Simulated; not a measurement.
InGaP2 as one 8-atom ordering (I-42d) on the zincblende lattice at its r2SCAN geometry, run in a PAW code at 2 levels of theory. These are computed values for a non-magnetic cell that may be hypothetical; none is a measurement.

The PBE+SOC input:
```yaml
crystal:
  lattice:
    - [-2.8452601469, 2.8452601469, 5.6419954506]
    - [2.8452601469, -2.8452601469, 5.6419954506]
    - [2.8452601469, 2.8452601469, -5.6419954506]
  atoms:
    - { symbol: Ga, position: [0.0, 0.0, 0.0] }
    - { symbol: P, position: [0.375, 0.3479346826, 0.4729346826] }
    - { symbol: Ga, position: [0.75, 0.25, 0.5] }
    - { symbol: P, position: [0.0979346826, 0.625, -0.0270653174] }
    - { symbol: In, position: [0.5, 0.5, 0.0] }
    - { symbol: P, position: [0.875, 0.9020653174, 0.5270653174] }
    - { symbol: In, position: [0.25, 0.75, 0.5] }
    - { symbol: P, position: [0.6520653174, 0.125, 0.0270653174] }
kpoints:
  mp_grid: { grid: [6, 6, 6] }
  band_path:
    path:
      - [0.0, 0.0, 0.0]
      - [0.0, 0.0, 0.5]
      - [0.25, 0.25, 0.25]
      - [0.0, 0.5, 0.0]
      - [0.5, 0.5, -0.5]
      - [0.3135797048, 0.6864202952, -0.3135797048]
      - [-0.3135797048, 0.3135797048, 0.3135797048]
      - [-0.1271594096, 0.1271594096, 0.5]
      - [0.5, 0.5, -0.1271594096]
    npoints: 1
hamiltonian:
  xc: pbe
scf:
  occupations: { method: fermi_dirac, width: 0.02 }
  n_extra_bands: 12
magnetization:
  noncollinear: true
  spin_orbit: true
output:
  forces: true
  stress: true
  eigenvalues: true
  write_density: true
  write_potential: true
  elf: true
  volumetric_format: npy
```

Main results, then, where recorded, the levels near the gap in eV from the Fermi energy (columns number the bands from 0), one row a point of the path (Γ, X, P, N, M, S, S₀, R, G):
```
Crystal: 8 atoms, lattice volume = 182.699 Å³
Symmetry: 8 space group operations + 8 with time reversal
Magnetic group: BNS 122.334 (UNI 994)
```
```
Basis set: ecut = 420 eV, 3579 PW (Γ)
k-points: 30 of 216 (time reversal used)
SCF converged after 9 iterations
Free energy (F): -21791.039896 eV
Fermi energy:    7.523459 eV
--- Forces (eV/Å), atoms counted from 1 ---
  atom   1  Ga      0.00000      0.00000      0.00000
  atom   2  P       0.02773      0.00000      0.00000
  atom   3  Ga      0.00000      0.00000      0.00000
  atom   4  P       0.00000      0.02773      0.00000
  atom   5  In      0.00000      0.00000      0.00000
  atom   6  P     -0.02773      0.00000      0.00000
  atom   7  In      0.00000      0.00000      0.00000
  atom   8  P       0.00000    -0.02773      0.00000
--- Stress (GPa, compression-positive) ---
        1.955461       0.000000       0.000000
        0.000000       1.955461       0.000000
        0.000000       0.000000       1.964766
  P = ⅓ Tr σ = 1.9586 GPa (19.586 kbar)
```
```tsv
band_64	band_65	band_66	band_67	band_68	band_69	band_70	band_71	band_72	band_73	band_74	band_75	band_76	band_77
-2.881	-2.881	-0.649	-0.649	-0.558	-0.558	-0.550	-0.550	0.539	0.539	1.109	1.109	1.400	1.400
-1.606	-1.606	-1.564	-1.564	-1.467	-1.467	-1.451	-1.451	0.966	0.966	0.967	0.967	2.440	2.440
-1.690	-1.690	-1.642	-1.637	-1.587	-1.577	-1.534	-1.534	1.776	1.779	1.779	1.780	1.934	1.941
-2.504	-2.504	-2.467	-2.467	-1.743	-1.743	-1.609	-1.609	2.417	2.417	2.640	2.640	2.914	2.914
-2.145	-2.145	-2.145	-2.145	-1.980	-1.980	-1.980	-1.980	1.229	1.229	1.229	1.229	1.482	1.482
-2.503	-2.493	-2.447	-2.443	-1.570	-1.546	-1.483	-1.444	1.437	1.437	2.376	2.386	2.649	2.652
-2.503	-2.493	-2.447	-2.443	-1.570	-1.546	-1.483	-1.444	1.437	1.437	2.376	2.386	2.649	2.652
-1.736	-1.736	-1.721	-1.721	-1.641	-1.641	-1.624	-1.624	1.306	1.306	1.326	1.326	2.993	2.993
-1.736	-1.736	-1.721	-1.721	-1.641	-1.641	-1.624	-1.624	1.306	1.306	1.326	1.326	2.993	2.993
```

The PBE+SOC gap is direct at Γ: 1.09 eV.

PBE0. Against the first input these blocks differ (the band path and keys that only write files left aside):
```yaml
kpoints:
  mp_grid: { grid: [4, 4, 4] }
hamiltonian:
  xc: pbe0
scf:
  occupations: { method: fixed }
  n_extra_bands: 6
```
(magnetization left out)

```
Basis set: ecut = 420 eV, 3579 PW (Γ)
k-points: 13 of 64 (time reversal used)
hybrid outer 1: dexx = +4.811e-2 eV, tail = 9.59e-5 eV
hybrid outer 2: dexx = +6.185e-6 eV, tail = 5.78e-8 eV, Δε = 2.39e-3 eV, ΔF = 1.73e-3 eV/Å
hybrid SCF converged: 2 outer / 12 inner (+3 warm-up)
Free energy (F): -21797.544917 eV
Fermi energy:    6.194201 eV
--- Forces (eV/Å), atoms counted from 1 ---
  atom   1  Ga      0.00000      0.00000      0.00000
  atom   2  P       0.08636      0.00000      0.00000
  atom   3  Ga      0.00000      0.00000      0.00000
  atom   4  P       0.00000      0.08636      0.00000
  atom   5  In      0.00000      0.00000      0.00000
  atom   6  P     -0.08636      0.00000      0.00000
  atom   7  In      0.00000      0.00000      0.00000
  atom   8  P       0.00000    -0.08636      0.00000
--- Stress (GPa, compression-positive) ---
       -0.119651       0.000000       0.000000
        0.000000      -0.119651       0.000000
        0.000000       0.000000      -0.078115
  P = ⅓ Tr σ = -0.1058 GPa (-1.058 kbar)
```
```tsv
band_32	band_33	band_34	band_35	band_36	band_37	band_38
-2.611	-0.012	-0.012	0.000	2.578	2.943	3.356
-1.104	-1.104	-0.995	-0.995	2.963	2.963	4.543
-1.208	-1.208	-1.088	-1.088	3.826	3.826	3.992
-2.113	-2.090	-1.280	-1.142	4.522	4.717	5.004
-1.728	-1.728	-1.564	-1.564	3.069	3.069	3.441
-2.108	-2.100	-1.080	-0.980	3.344	4.425	4.756
-2.108	-2.100	-1.080	-0.980	3.344	4.425	4.756
-1.222	-1.222	-1.191	-1.191	3.311	3.311	5.179
-1.222	-1.222	-1.191	-1.191	3.311	3.311	5.179
```

PBE0 gives a direct gap of 2.58 eV at Γ. The mean stress, -0.1 GPa, is small, and the program warns that its thresholds are loose for a hybrid's stress.

Small level splittings and stresses of the hybrids carry the error of their coarser meshes.

Totals of different functionals, or with and without spin-orbit coupling, can't be compared.

Only the levels marked +SOC include spin-orbit coupling.

Cost: 5 timed runs behind this (inputs of 8 atoms) took 16 s to 3.3 min of wall time each (median 56 s), on 4 threads of Arm Neoverse V1. Of these: PBE band structure, 16 s; PBE relaxation, 40 s; r2SCAN relaxation, 56 s; PBE0 single point, 3.3 min. Launch command: `dft run input.yaml --threads 4 --pin off --max-ram 6451MiB --backend cpu --events-out ev --progress --plain --runs-dir out`. Each time covers all that its run computed. The hosts were shared, and the program was a development build.
